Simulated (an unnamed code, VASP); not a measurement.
**Two plane-wave programs on YN**

```
Y N
1.0
     4.01885    0.00000    0.00000
    -2.00942    3.48042    0.00000
     0.00000    0.00000    4.90432
Y N
2 2
Direct
  0.33333 0.66667 0.93758
  0.66667 0.33333 0.43758
  0.33333 0.66667 0.43742
  0.66667 0.33333 0.93742
```

Alike in both runs: task single point; functional PBE; k mesh 6 × 6 × 6; no spin polarisation.

|  | VASP | unnamed code |
| --- | --- | --- |
| version | VASP 6.6.1 | unnamed code |
| potentials or method | VASP PAW PBE potentials, release 64 (Y_sv, N) | plane waves, PAW |
| plane-wave cutoff (eV) | 520 | 420 |
| occupations | gaussian, width 0.01 eV | fixed |
| valence electrons in the cell | 32 | 32 |

```csv
,VASP,unnamed code,unnamed code less VASP
gap on the k mesh at the Fermi level (eV),0.72,0.72,+0.005
```

A k mesh can miss the band edges.

Run times:

- unnamed code: 114 s of wall time on 4 threads of an Arm Neoverse N1, started by `dft run input.yaml --threads 4 --pin off --max-ram 3686MiB --backend cpu --events-out ev --progress --plain --runs-dir out`.

Each run was timed once on a shared host, so it is rough. A run may also have computed things that aren't shown. The unnamed code was a development build. These times show the scale of the cost.
